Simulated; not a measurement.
Input

```yaml
crystal:
  lattice:
    - [2.8355540233, 0.0, 0.0]
    - [-1.4177770117, 2.4556618179, 0.0]
    - [0.0, 0.0, 5.0757797665]
  atoms:
    - { symbol: Ta, position: [0.3333333333, 0.6666666667, 0.25] }
    - { symbol: Ta, position: [0.6666666667, 0.3333333333, 0.75] }
hamiltonian:
  xc: lda
  pseudopotentials:
    kind: paw
    paw:
      Ta: "pseudopotentials/Ta.paw"
basis:
  ecutwfc: 420
  fft_grid_basis: typed
kpoints:
  mp_grid: { grid: [14, 14, 7], shift: [0, 0, 0] }
magnetization:
  spin_polarized: false
scf:
  occupations: { method: fermi_dirac, width: 0.1 }
  lower_state_search: "off"
output:
  stress: true
  write_density: true
  write_potential: true
  elf: true
  volumetric_format: npy
```

Terminal output

```
Warning: the record states the generating functional pbe (its physics header spells it `PBE`), which answers neither for hamiltonian.xc's functional nor for the lda family's — results may be inconsistent (PPs are generated against a specific XC)
Engine: dft, aarch64-unknown-linux-gnu
Pseudopotentials: kind: paw
Pseudopotential: Ta, paw, valence charge 13, recommended cutoff 420 eV (normal) 
Functional definition: SPW92
  exchange = slater_x
  correlation = pw_c
Crystal: 2 atoms, lattice volume = 35.343 Å³
Basis set: ecut = 420 eV, 701 PW (Γ)
Bands: 17, of which v1, the nominal top of the filled ones, is band 13 counted from 1 (12 counted from 0)
Symmetry: 24 space group operations
Space group: P63/mmc (ITA 194), of the structure as read, at distance tolerance 3.3e-5 Å
k-points: 96 of 1372
Non-local potential: Ta, projectors of the file, l = 0: 3, l = 1: 2, l = 2: 2, l = 3: 1
PAW form: soft (Blöchl's): semilocal exchange-correlation on the pseudo side does not see the compensation charge
PAW frozen core: Ta, regenerated for the run's functional, and the local potential with it (the file was generated under x = pbe(κ = 0.804, μ = 0.2195149727645171), c = pbe(β = 0.06672455060314922))
PAW one-centre angular grid: Ta, 590 points (default); XC on 64 Gauss nodes
Initial density: superposition of atomic densities (neutral atoms: chi_scale 0, normalization atom), corrected by the library's trained network
Initial wavefunctions: pseudopotential atomic-orbital guess
Functional: x = slater, c = lda
SCF iter   1: F=—  HF=-19364.655324 eV  |F-HF|=—  |Δ(HF+E_count)|=         —  Δρ=8.60e-3  dr2=2.33e-2  ethr=1.77e-3  ⟨swp⟩=5.2  Hψ=7395  notcnv=0
SCF iter   2: F=—  HF=-19364.650282 eV  |F-HF|=—  |Δ(HF+E_count)|=   5.04e-3  Δρ=5.40e-3  dr2=9.84e-3  ethr=8.94e-5  ⟨swp⟩=1.0  Hψ=2402  notcnv=0
SCF iter   3: F=—  HF=-19364.646966 eV  |F-HF|=—  |Δ(HF+E_count)|=   3.32e-3  Δρ=5.36e-4  dr2=5.68e-5  ethr=3.79e-5  ⟨swp⟩=2.0  Hψ=2083  notcnv=0
SCF iter   4: F=—  HF=-19364.646945 eV  |F-HF|=—  |Δ(HF+E_count)|=   2.12e-5  Δρ=1.20e-4  dr2=3.03e-6  ethr=2.18e-7  ⟨swp⟩=2.6  Hψ=3072  notcnv=0
SCF iter   5: F=—  HF=-19364.646944 eV  |F-HF|=—  |Δ(HF+E_count)|=   5.18e-7  Δρ=3.29e-5  dr2=2.04e-7  ethr=1.17e-8  ⟨swp⟩=2.3  Hψ=2107  notcnv=0
SCF iter   6: F=-19364.646944 eV  HF=-19364.646944 eV  |F-HF|=7.24e-10  |Δ(HF+E_count)|=   4.61e-8  Δρ=3.84e-6  dr2=2.35e-9  ethr=3.85e-10  ⟨swp⟩=8.8  Hψ=10417  notcnv=0
SCF 1 converged in 6 iterations: F = -19364.646944 eV  dr2 = 2.35e-9
SCF converged after 6 iterations
Free energy (F): -19364.646944 eV
Harris-Foulkes:  -19364.646944 eV  (|F-HF|=7.24e-10)
Internal energy: -19364.565651 eV  (E = F + TS)
E sigma→0 (E₀):  -19364.606298 eV
Entropy (-TS):   -0.081293 eV (-40.646 meV/atom)
Fermi energy:    19.106639 eV
--- Per-component energies (eV) ---
  E_band       = -203.348420
  E_kinetic    = 735.069441
  E_local      = -1094.519369  (includes V_loc(G=0)·N_el)
  E_nonlocal   = 42.004709
  E_hartree    = 379.690150
  E_xc         = -434.285025
  E_vxc        = -408.928780  (∫ρ·V_xc dr)
  E_paw        = -16298.111321  (= ΣΔE_a)
  E_vpaw       = -236.354954  (= ΣTr[D̂ρ^β])
  E_aug_tail   = 0.000277  (compensation charges beyond the density's cutoff)
  E_ewald      = -2694.932318
  E_core_change = 0.517806  (= ΣΔE_core)
  E_smearing   = -0.081293  (= −TS)
  E_closure    = 0.000000  (closes the sum)
  Σ components = -19364.646944   (vs F -19364.646944, Δ=0.00e0)
--- Stress (GPa, compression-positive) ---
        0.616193      -0.000000       0.000000
        0.000000       0.616193       0.000000
        0.000000       0.000000      -0.319798
  P = ⅓ Tr σ = 0.3042 GPa (3.042 kbar)
--- Band table (eV; the first three rows and the last of 96) ---
  k-point 0: bands = ["-48.2794", "-48.2020", "-15.3540", "-14.3517", "-14.2034", "-14.2034", "-14.1059", "-14.1059", "10.7684", "14.0174", "18.3942", "19.2731", "19.6877", "19.6877", "20.2855", "20.2855", "22.2606"]
  k-point 1: bands = ["-48.2756", "-48.2059", "-15.3075", "-14.4048", "-14.1986", "-14.1986", "-14.1108", "-14.1108", "10.9580", "13.9460", "18.3046", "18.9388", "19.6637", "19.6637", "20.2089", "20.2089", "22.4441"]
  k-point 2: bands = ["-48.2649", "-48.2167", "-15.1755", "-14.5514", "-14.1852", "-14.1852", "-14.1244", "-14.1244", "11.4929", "13.6641", "18.0881", "18.3007", "19.6395", "19.6395", "20.0244", "20.0244", "22.9159"]
  k-point 95: bands = ["-48.1134", "-48.1120", "-15.2157", "-15.1987", "-15.0050", "-14.9605", "-14.5245", "-14.5089", "16.2041", "16.4235", "17.1942", "17.3202", "18.5026", "18.6216", "20.5604", "21.0290", "24.4972"]
```

Timing: the run behind this (2 atoms in its input) took 1.7 s on 2 threads of Arm Neoverse V2. The host was shared, so the time is rough. The program was a development build.
